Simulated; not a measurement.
## ScAs from a semilocal functional to hybrids

```
Sc As
1.0
     0.00000    2.74350    2.74350
     2.74350    0.00000    2.74350
     2.74350    2.74350    0.00000
Sc As
1 1
Direct
  0.50000 0.50000 0.50000
  0.00000 0.00000 0.00000
```

All runs: unnamed code, plane waves and PAW, scalar-relativistic (no spin–orbit coupling), 6×6×6 k-mesh, Gaussian smearing of 0.05 eV, no spin polarisation. Semilocal reference PBE: gap zero (metallic on this mesh), pressure 0.0 GPa. The hybrids carry no U.

(1) What gap and pressure does HSE06-type hybrid with an exact-exchange fraction of 0.3 give at this geometry?

(2) And the other functionals?

Results:

(1) Gap zero (metallic on this mesh), pressure -1.0 GPa.

(2) 
```json
{"functional": "HSE06-type hybrid with an exact-exchange fraction of 0.5", "gap": "zero (metallic on this mesh)", "pressure (GPa)": "-1.4", "cutoff (eV)": "420", "core-seconds": "52"}
{"functional": "PBE0-type hybrid with an exact-exchange fraction of 0.1", "gap": "zero (metallic on this mesh)", "pressure (GPa)": "-0.4", "cutoff (eV)": "420", "core-seconds": "46"}
{"functional": "HSE06-type hybrid with an exact-exchange fraction of 0.3", "gap": "zero (metallic on this mesh)", "pressure (GPa)": "-1.0", "cutoff (eV)": "420", "core-seconds": "47"}
{"functional": "r2SCAN50", "gap": "zero (metallic on this mesh)", "pressure (GPa)": "-1.5", "cutoff (eV)": "500", "core-seconds": "72"}
{"functional": "HSE06", "gap": "zero (metallic on this mesh)", "pressure (GPa)": "-0.9", "cutoff (eV)": "420", "core-seconds": "46"}
{"functional": "CAM-B3LYP", "gap": "1.13 eV", "pressure (GPa)": "0.3", "cutoff (eV)": "420", "core-seconds": "110"}
```

The reference has no gap; CAM-B3LYP opens one, while HSE06-type hybrid with an exact-exchange fraction of 0.5, PBE0-type hybrid with an exact-exchange fraction of 0.1, HSE06-type hybrid with an exact-exchange fraction of 0.3, r2SCAN50, HSE06 leave the cell metallic on this mesh. On shared hosts the hybrid runs at the reference's cutoff took roughly 33 to 75 times the core time of the semilocal one on the same mesh, with some more bands.

Caveats: core times come from shared hosts and scatter; exact exchange suits metals badly: it thins the states at the Fermi level; filled bands differ between k-points; functionals with much or all of the long-range exchange (Hartree–Fock, LC-wPBE, CAM-B3LYP) overshoot the gaps of most solids, bar the widest; gaps are read on a coarse mesh; stress loosely converged; the mesh of this hybrid run is coarse for a metal.

Hardware for the timed runs behind this: 4 threads of Arm Neoverse V1. The machines were shared, and the program was a development build.
